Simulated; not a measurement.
**Guessed and relaxed cells of B2P5**

This trial cell of B2P5 was written down by chemical analogy (P-3m1, No. 164). Its size is a guess.

start.xyz

```xyz
14
Lattice="3.2500 0.0000 0.0000 -1.6250 2.8146 0.0000 0.0000 0.0000 23.4000" Properties=species:S:1:pos:R:3 pbc="T T T"
B     0.0000    0.0000    4.3524
B     0.0000    1.8764    9.5004
B     0.0000    0.0000   19.0476
B     1.6250    0.9382   13.8996
P     0.0000    0.0000    6.3180
P     1.6250    0.9382    3.6972
P     1.6250    0.9382   10.1322
P     0.0000    1.8764    7.5114
P     0.0000    0.0000   17.0820
P     0.0000    1.8764   19.7028
P     0.0000    1.8764   13.2678
P     1.6250    0.9382   15.8886
P     0.0000    1.8764    0.6084
P     1.6250    0.9382   22.7916
```

These are results of DFT PBE, scalar-relativistic, plane waves, PAW, not measurements. Cutoff 420 eV, Gaussian smearing, Γ-centred meshes. Cell and atoms relax first on a coarse mesh, the cell is then made exact in the group found at 0.06 to 0.08 Å, and last on a converged mesh; the steps can't lower the symmetry of their start. No spin polarisation.

end.xyz

```xyz
14
Lattice="3.2842 0.0000 0.0000 -1.6421 2.8442 0.0000 0.0000 0.0000 23.6414" Properties=species:S:1:pos:R:3 pbc="T T T"
B     0.0000    0.0000    4.5356
B     0.0000    1.8961    9.6445
B     0.0000    0.0000   19.1058
B     1.6421    0.9481   13.9969
P     0.0000    0.0000    6.5208
P     1.6421    0.9481    3.9605
P     1.6421    0.9481   10.2205
P     0.0000    1.8961    7.6673
P     0.0000    0.0000   17.1206
P     0.0000    1.8961   19.6809
P     0.0000    1.8961   13.4209
P     1.6421    0.9481   15.9741
P     0.0000    1.8961    0.6188
P     1.6421    0.9481   23.0226
```

The symmetry stays P-3m1 (No. 164). The volume per atom grows by 3.2 %, from 15.3 to 15.8 Å³. The shortest distance goes from 1.97 Å (B–P) to 1.98 Å (B–P).

```yaml
Volume_per_atom: 15.8 Å³
Density: 2.7 g/cm³
Energy_over_the_elements: +0.04 eV/atom
Gap_on_the_12×12×2_mesh_of_the_14-atom_cell: 0 eV (a metal)
```

The zero of energy is the elements' standard structures at the same level; no fitted shifts are applied. The references include black phosphorus. The separate elements lie lower, so it is unstable against them.

The last run used Gaussian smearing of 0.10 eV. No dispersion correction is applied, so the spacing and binding between layers, chains or molecules are poorly described. The reference form of P is held partly by dispersion forces, which this level lacks. A structure relaxed within its symmetry needn't be a true minimum. Another cell of the same search, in Pm, lies 141 meV/atom lower, so this cell isn't the stable form at this level.

Cost: 3 of the runs behind this (PBE cell relaxation; inputs of 14 atoms) took 30 s to 4.1 min of wall time each, on 1 to 4 threads of Arm Neoverse V2. Launch command of the longest: `dft run input.yaml --threads 4 --pin off --max-ram 10240MiB --backend cpu --events-out ev --progress --plain --runs-dir out`. The hosts were shared, so the times are rough. The program was a development build.
